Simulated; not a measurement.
Level of theory: DFT PBE, scalar-relativistic, plane waves, PAW. All cells share a 420 eV cutoff and Γ-centred k meshes spaced about 0.3 Å⁻¹ or finer (0.25 for metals, 2π included). These runs have no spin polarisation.

Temperature and zero-point effects are left out.

Two forms of NiBH were relaxed alike.

1.

```yaml
crystal:
  lattice:
    - [2.86740, 0.00000, 0.00000]
    - [0.00000, 2.86740, 0.00000]
    - [0.00000, 0.00000, 5.22134]
  atoms:
    - { symbol: Ni, position: [0.50000, 0.00000, 0.14724] }
    - { symbol: Ni, position: [0.00000, 0.50000, 0.85276] }
    - { symbol: B, position: [0.50000, 0.00000, 0.74526] }
    - { symbol: B, position: [0.00000, 0.50000, 0.25474] }
    - { symbol: H, position: [0.50000, 0.00000, 0.50254] }
    - { symbol: H, position: [0.00000, 0.50000, 0.49746] }
```

2.

```yaml
crystal:
  lattice:
    - [2.62858, 0.00000, 0.00000]
    - [0.00000, 2.72552, 0.00000]
    - [0.00000, 0.00000, 8.16976]
  atoms:
    - { symbol: Ni, position: [0.00000, 0.50000, 0.68564] }
    - { symbol: Ni, position: [0.50000, 0.00000, 0.31436] }
    - { symbol: B, position: [0.50000, 0.50000, 0.49992] }
    - { symbol: B, position: [0.00000, 0.00000, 0.50008] }
    - { symbol: H, position: [0.50000, 0.50000, 0.81411] }
    - { symbol: H, position: [0.00000, 0.00000, 0.18589] }
```

Task: Which is lower in energy, and by how much?

Result: Cell 1 is lower, by 9 meV/atom. Cell 1 has space group P4/nmm (No. 129), 7.2 Å³/atom and no gap on its mesh; cell 2 has space group Pmmn (No. 59), 9.8 Å³/atom and no gap. The shortest distance is 1.27 Å (B–H) in cell 1 and 1.68 Å (Ni–H) in cell 2. Cell 2 holds B–B nets (shortest 1.89 Å); in cell 1 the shortest B–B distance is 2.87 Å. Even the lower one lies +0.18 eV/atom against the reference forms of the elements (uncorrected), so neither is stable at this level. In cell 1, Ni is surrounded by 1 H at 1.86 Å and 5 B at 2.10 Å; around B lie 1 H at 1.27 Å and 5 Ni at 2.10 Å; H has 1 B at 1.27 Å and 1 Ni at 1.86 Å. In cell 2, around Ni lie 2 H at 1.68 Å and 4 B at 2.01–2.04 Å; B has 4 B at 1.89 Å and 4 Ni at 2.01–2.04 Å; H is surrounded by 2 Ni at 1.68 Å. Both come from trial cells of a structure search, whose lowest cell (P-1, 9.5 Å³/atom) lies 139 meV/atom below the lower of the two.

The k mesh leaves some 4 meV/atom of noise in the energy of each metallic cell. Weakly bound directions are ill-defined at this level, which has no dispersion term (Pmmn), and this can change margins and order among such cells. The zero gap of Pmmn may come from the functional, which often closes small gaps, or the cell may be a true semimetal. With hydrogen, zero-point motion can shift such differences by 10 meV/atom or more. Trial moments fell under 0.15 μB along the way in P4/nmm and Pmmn; another start might hold them. Cell 1 has imaginary phonons (to 141i cm⁻¹), so it is a saddle point at this level. A kick in its own cell came back all the same. Other cells relaxed within their symmetry can be saddle points. Some structure types and database cells were kept out of the candidates from the start, so a known form may be missing.

Wall time of the runs, where recorded: PBE cell relaxation (5 runs, 6 to 12 atoms), 34 s to 9.7 min each on 1 to 4 threads; PBE phonon run, 9.2 min on 3 threads. They ran on Intel Xeon Platinum 8259CL (Skylake/Cascade Lake). Launch command of the longest: `dft run input.yaml --threads 4 --pin off --max-ram 10240MiB --backend cpu --events-out ev --progress --plain --runs-dir out`. The times give a sense of scale, and aren't a controlled comparison. The hosts were shared, so the times are rough. The program was a development build.
